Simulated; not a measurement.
The calculation used an electronic-structure code, DFT PBE, scalar-relativistic, plane waves, PAW. Each cell gets a short relaxation within its symmetry: 420 eV, a coarse mesh through Γ, smearing of 0.15 eV, at most 16 steps to 0.08 eV/Å and 0.8 GPa. Magnetic atoms start with parallel moments. Energies are free energies per atom, good to about 0.1 eV/atom between metallic cells, end volumes are rough, and groups of ends are read at 0.1 Å.

Two trial cells of InNiSnSe, not yet relaxed:

A.

```yaml
crystal:
  lattice:
    - [5.07499, 0.00000, 0.00000]
    - [-2.53749, 4.39507, 0.00000]
    - [0.00000, 0.00000, 8.63249]
  atoms:
    - { symbol: In, position: [0.00000, 0.00000, 0.25000] }
    - { symbol: In, position: [0.00000, 0.00000, 0.75000] }
    - { symbol: Ni, position: [0.33333, 0.66667, 0.25000] }
    - { symbol: Ni, position: [0.66667, 0.33333, 0.75000] }
    - { symbol: Sn, position: [0.33333, 0.66667, 0.75000] }
    - { symbol: Sn, position: [0.66667, 0.33333, 0.25000] }
    - { symbol: Se, position: [0.00000, 0.00000, 0.00000] }
    - { symbol: Se, position: [0.00000, 0.00000, 0.50000] }
```

B.

```yaml
crystal:
  lattice:
    - [4.20135, 0.00000, 0.00000]
    - [0.00000, 4.20135, 0.00000]
    - [0.00000, 0.00000, 9.39336]
  atoms:
    - { symbol: In, position: [0.50000, 0.00000, 0.62499] }
    - { symbol: In, position: [0.00000, 0.50000, 0.37501] }
    - { symbol: Ni, position: [0.00000, 0.00000, 0.00000] }
    - { symbol: Ni, position: [0.50000, 0.50000, 0.00000] }
    - { symbol: Sn, position: [0.00000, 0.00000, 0.50000] }
    - { symbol: Sn, position: [0.50000, 0.50000, 0.50000] }
    - { symbol: Se, position: [0.50000, 0.00000, 0.16402] }
    - { symbol: Se, position: [0.00000, 0.50000, 0.83598] }
```

**Question.** Which is lower as given, and which after relaxing?

**Answer.** As given, A is lower by 0.20 eV/atom. Relaxed, B is lower by 0.43 eV/atom, so the order turns round. A goes from P6_3/mmc at 24.1 Å³/atom to P6_3/mmc at 27.4 Å³/atom and gains 0.83 eV/atom. B goes from P4/nmm at 20.7 Å³/atom to P4/nmm at 22.8 Å³/atom and gains 1.46 eV/atom. The closest pair in A goes from In–Se at 2.16 Å to In–Se at 2.70 Å. The closest pair in B goes from In–Sn at 2.41 Å to Ni–Se at 2.44 Å. At the end: counting In, Ni or Sn atoms around Se (for each partner element, those within 1.25 times its shortest distance or 1.15 times the sum of covalent radii, where it is the nearest in units of that sum or under 1.3; a plus sign parts groups by distance over the sum of covalent radii), A has Se 2 and B has Se 4+5.

No Hubbard U is applied to the 3d shell of Ni. The starting moments died out in these cells; another start or a finer mesh might hold them.

Of two of the runs behind this (PBE cell relaxation; inputs of 8 atoms), the shorter needed 5.8 min of wall time and the longer 9.8 min, on one thread of Intel Xeon at 2.5 GHz (Skylake/Cascade Lake). Launch command: `dft run input.yaml --threads 1 --pin off --max-ram 2560MiB --backend cpu --events-out ev --progress --plain --runs-dir out`. The hosts were shared, and the program was a development build.
